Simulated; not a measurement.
Ribbons are cut from the relaxed WSe2 monolayer (P-6m2, bond 2.55 Å, gap on the mesh 1.55 eV); N counts dimer lines (armchair) or zigzag chains, and the edge energy is per length, the mean of both edges over the sheet.

These are results of DFT PBE, scalar-relativistic, plane waves, PAW, not measurements.

Cutoff 420 eV, Gaussian smearing of 0.05 eV, energies at zero smearing, symmetry of each start kept, no spin polarisation.

| start | atoms | k mesh | edge energy (eV/Å) | period (Å) | gap on the mesh (eV) | highest filled level or Fermi level under vacuum (eV) |
| --- | --- | --- | --- | --- | --- | --- |
| zigzag, N = 3 | 9 | 1×1×16 | 0.605 | 3.252 | 0 | 4.88 |
| armchair, N = 6 | 18 | 1×1×6 | 0.660 | 5.683 | 0.29 | - |

A dash: not computed, or not clear enough to read.

Spin-orbit coupling is left out, which matters for the bands of heavy elements.

Edges run without spin may have a lower magnetic state.

Time and hardware: 3 timed runs behind this (PBE cell relaxation; inputs of 3 to 18 atoms) took 18 s to 7.6 min of wall time each, on 4 threads of Arm Neoverse V2 or Intel Xeon 6975P-C (Granite Rapids). The hosts were shared, and the program was a development build.
